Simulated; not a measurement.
4 guesses for Be2Se3 and where they end

Method: DFT PBE, scalar-relativistic, plane waves, PAW. All cells share a 420 eV cutoff and Γ-centred k meshes spaced about 0.3 Å⁻¹ or finer (0.25 for metals, 2π included). No spin polarisation in the final relaxations.

Each guess was relaxed in cell and atoms at zero pressure, within the symmetry of its start. Temperature and zero-point effects are left out. Coordination counts Se atoms around Be (those within 1.25 times the shortest such distance or 1.15 times the sum of covalent radii; a slash parts the counts of unlike sites).

```
guess                            made from  start group  V start (Å³/atom)  end group  V end (Å³/atom)  coordination at the end  gap on mesh (eV)  E over the lowest end (meV/atom)
    1  a cell proposed by chemical analogy         Imm2               19.8       Imm2             19.2                     Be 4                 0                                 0
    2  a cell proposed by chemical analogy        P-4m2               19.4      P-4m2             20.6                     Be 4                 0                                15
    3  a cell proposed by chemical analogy          R3m               19.4          ?                ?                        ?                 ?                                 ?
    4                          random cell         Amm2               20.9       Amm2             19.7                     Be 4                 0                                73
```

Guess 3 as it starts:

```yaml
crystal:
  lattice:
    - [1.82500, 1.05366, 8.40000]
    - [-1.82500, 1.05366, 8.40000]
    - [0.00000, -2.10733, 8.40000]
  atoms:
    - { symbol: Be, position: [0.14300, 0.14300, 0.14300] }
    - { symbol: Be, position: [0.61500, 0.61500, 0.61500] }
    - { symbol: Se, position: [0.23000, 0.23000, 0.23000] }
    - { symbol: Se, position: [0.78200, 0.78200, 0.78200] }
    - { symbol: Se, position: [0.00000, 0.00000, 0.00000] }
```

Question: Predict the end of this guess and its energy over the lowest end.

Answer: It ends in space group R3m (No. 160), with a = 3.542 Å, c = 25.209 Å, 18.3 Å³/atom and no gap. It lies 158 meV/atom over the lowest end, above guess 4 and so the highest of the set. Counting Se atoms around Be, this end has Be 4/6 and the lowest (guess 1) has Be 4.

```
Be Se
1.0
     1.77101    1.02249    8.40289
    -1.77101    1.02249    8.40289
     0.00000   -2.04498    8.40289
Be Se
2 3
Direct
  0.14242 0.14242 0.14242
  0.61529 0.61529 0.61529
  0.23119 0.23119 0.23119
  0.78029 0.78029 0.78029
  0.00082 0.00082 0.00082
```

Formation energies are uncorrected and refer to the elements' standard structures at the same level.

Question: Is the lowest end bound against the elements?

Answer: Yes: its formation energy is −0.40 eV/atom. Whether it is stable depends on the other phases of the system, which aren't compared here.

For metals, differences of a few meV/atom aren't resolved. Weakly bound directions are ill-defined at this level, which has no dispersion term (R3m), and this can change margins and order among such cells. The reference form of Se is held partly by dispersion forces, which this level lacks. With atoms moved at random, Amm2 (by 103 meV/atom) fell into a lower structure. Without a clear test, and held by symmetry: Imm2, P-4m2 and R3m. A lower structure may well exist outside this small set. Some structure types and database cells were kept out of the candidates from the start, so a known form may be missing.

Timing: 8 of the runs behind this (PBE cell relaxation; inputs of 5 atoms) took 14 s to 7.2 min of wall time each (median 47 s), on one thread of Intel Xeon Platinum 8488C (Sapphire Rapids). Launch command: `dft run input.yaml --threads 1 --pin off --max-ram 2560MiB --backend cpu --events-out ev --progress --plain --runs-dir out`. The hosts were shared with other jobs. The program was a development build.
